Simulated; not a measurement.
## SrTiO₃ at a changed volume: ⁸⁷Sr NMR of the central transition

Cell: an entry of the Crystallography Open Database (COD), relaxed with PBE at fixed cell and then changed (volume scaled by 1.04, ions relaxed).

```cif
data_SrTiO3
_symmetry_space_group_name_H-M 'I4/mcm'
_symmetry_Int_Tables_number 140
_cell_length_a 5.5835
_cell_length_b 5.5835
_cell_length_c 7.8986
_cell_angle_alpha 90.000
_cell_angle_beta 90.000
_cell_angle_gamma 90.000
loop_
_atom_site_label
_atom_site_type_symbol
_atom_site_symmetry_multiplicity
_atom_site_Wyckoff_symbol
_atom_site_fract_x
_atom_site_fract_y
_atom_site_fract_z
Sr Sr 4 b 0.0000 0.5000 0.2500
Ti Ti 4 c 0.0000 0.0000 0.0000
O5 O 4 a 0.0000 0.0000 0.2500
O7 O 8 h 0.2283 0.7283 0.0000
```

One atom of each set is listed; the run and its k-mesh use a cell of 10 atoms with edges of 5.58, 5.58, 5.58 Å.

All values are calculated (DFT, PBE, plane waves and PAW, scalar-relativistic, 420 eV cutoff, Γ-centred 8×8×8 k-points, Fermi–Dirac smearing 0.02 eV), not measured.

⁸⁷Sr has I = 9/2 and Q = 305.0 mb (Pyykkö 2018); at 35.2 T its Larmor frequency is ν₀ = 65.2 MHz. Only the quadrupole interaction is simulated: positions count from each site's isotropic chemical shift, and J coupling is left out, as are shift anisotropy and dipolar coupling, which fast spinning averages.

(1) Simulate the second-order pattern (fast magic-angle spinning, Gaussian broadening 0.2 kHz) of site Sr (12 O at 2.67–2.92 Å).

Results:

(1) The calculation gives C_Q = -9.93 MHz and η = 0.00, so ν_Q = 0.414 MHz and the centre of gravity lies at -32.3 ppm (-2.10 kHz).

| offset (kHz) | height |
| --- | --- |
| -5.441 | 0 |
| -5.226 | 4 |
| -5.012 | 6 |
| -4.797 | 6 |
| -4.582 | 6 |
| -4.367 | 6 |
| -4.153 | 7 |
| -3.938 | 7 |
| -3.723 | 7 |
| -3.509 | 11 |
| -3.294 | 74 |
| -3.079 | 75 |
| -2.865 | 53 |
| -2.650 | 47 |
| -2.435 | 44 |
| -2.221 | 43 |
| -2.006 | 43 |
| -1.791 | 44 |
| -1.577 | 47 |
| -1.362 | 53 |
| -1.147 | 64 |
| -0.933 | 100 |
| -0.718 | 81 |
| -0.503 | 3 |

An axis of threefold or higher order runs through Sr, so V_zz lies along it and η is zero.

Without spin–orbit coupling (the program notes it for Sr) the gradients can shift by some per cent, and by up to a factor of two, as the program warns.

The relaxation (2 steps) took 4.6 s of wall time (16 s of CPU time) and 0.75 GiB at its peak, on 4 threads of AMD EPYC 9R45 (Zen 5) (x86_64; 16 cores open to the job, memory cap 8.0 GiB, no GPU), a shared host with a load of 0.4 a core.
